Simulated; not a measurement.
## Structure relaxation of Ca3B

Method: DFT PBE, scalar-relativistic, plane waves, PAW. Cutoff 420 eV, Γ-centred k mesh, Gaussian smearing, no spin polarisation in the final step.

Ca3B was placed on the anti-AlF3 structure type (R-3c, No. 167), with B in place of Al, Ca in place of F, at a guessed volume.

```
Ca B
1.0
     3.24514    1.87358    5.46119
    -3.24514    1.87358    5.46119
     0.00000   -3.74717    5.46119
Ca B
6 2
Direct
  0.17750 0.32250 0.75000
  0.75000 0.17750 0.32250
  0.32250 0.75000 0.17750
  0.82250 0.67750 0.25000
  0.25000 0.82250 0.67750
  0.67750 0.25000 0.82250
  0.50000 0.50000 0.50000
  0.00000 0.00000 0.00000
```

Cell and atoms relax at zero pressure; the relaxation can't lower the symmetry of the start. After a coarse first stage the cell is made exact in the group found at 0.06 Å.

Energies over the elements count from the elements' standard structures at the same level, with no empirical corrections.

Q: Describe the relaxed structure.

A: It keeps R-3c (No. 167). The result has the AlF3 structure. Conventional cell: a = 6.759 Å, c = 19.272 Å. Around Ca lie 2 B at 2.71 Å; around B lie 6 Ca at 2.71 Å.

Space group R-3c:H (No. 167). a = 6.759 Å, b = 6.759 Å, c = 19.272 Å, α = 90.00°, β = 90.00°, γ = 120.00°
```tsv
atom	site	symmetry	x	y	z
Ca	18e	.2	0.3538	0.0000	0.2500
B	6b	-3.	0.6667	0.3333	0.3333
```

Q: What are its volume, energy, density and gap?

A: The volume per atom is 31.76 Å³ and the density is 1.71 g/cm³. The energy over the elements is 0.24 eV/atom and the gap on the 6×6×6 mesh is 0 eV (a metal).

The final run used a 6×6×6 mesh on its 8-atom cell and 0.10 eV smearing. For metals, differences of a few meV/atom aren't resolved. A structure relaxed within its symmetry needn't be a true minimum.

Cost: 3 runs of about 0.92 core-minutes in all, on Intel Xeon 6975P-C (Granite Rapids) (shared hosts).